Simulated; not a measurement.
Computed with DFT PBE, scalar-relativistic, plane waves, PAW. Cutoff 420 eV, Γ-centred meshes of about 0.25 Å⁻¹ or finer for metals and 0.3 Å⁻¹ for insulators (2π included), Gaussian smearing. No spin polarisation.

Temperature and zero-point effects are left out.

Compare these two cells of GaAgI3, each relaxed at this level.

A.

```
Ga Ag I
1.0
     4.04462    2.33516    3.49977
    -4.04462    2.33516    3.49977
     0.00000   -4.67032    3.49977
Ga Ag I
1 1 3
Direct
  0.35688 0.35688 0.35688
  0.72678 0.72678 0.72678
  0.72030 0.22679 0.72030
  0.72030 0.72030 0.22679
  0.22679 0.72030 0.72030
```

B.

```
Ga Ag I
1.0
     5.82509    0.00000    0.00000
     0.00000    5.82509    0.00000
     0.00000    0.00000    5.79298
Ga Ag I
1 1 3
Cartesian
  0.0000 0.0000 4.7526
  2.9125 2.9125 3.1816
  2.9125 2.9125 0.2835
  2.9125 0.0000 3.2135
  0.0000 2.9125 3.2135
```

Task: Which would you expect to be lower, and how large is the difference?

Result: A is lower, by 15 meV/atom. A has space group R3m (No. 160), 39.7 Å³/atom and no gap on its mesh; B has space group P4mm (No. 99), 39.3 Å³/atom and no gap. Counting I atoms around Ag and Ga (those within 1.25 times the shortest such distance or 1.15 times the sum of covalent radii; the shortest distance is added where it is long for a bond), A has Ga 3 from 3.1 Å, Ag 6 and B has Ga 4 from 3.3 Å, Ag 6. Both come from trial cells of a structure search, whose lowest cell (P-31m, 38.3 Å³/atom) lies 107 meV/atom below the lower of the two.

The k mesh leaves some 4 meV/atom of noise in the energy of each metallic cell. These runs have no spin–orbit coupling, which can matter for I. In R3m, P4mm an odd number of electrons in the primitive cell allows no gap without spin; a larger cell or a magnetic state could open one. Cells relaxed within their symmetry can be saddle points. Some types were kept out of the candidates beforehand, so the set may lack a known form.

Run times: 3 of the runs behind this (PBE cell relaxation; inputs of 5 to 10 atoms) took 6.1 to 22 min of wall time each, on one thread of Intel Xeon at 2.5 GHz (Skylake/Cascade Lake). Launch command: `dft run input.yaml --threads 1 --pin off --max-ram 2560MiB --backend cpu --events-out ev --progress --plain --runs-dir out`. The hosts were shared with other jobs. The program was a development build.
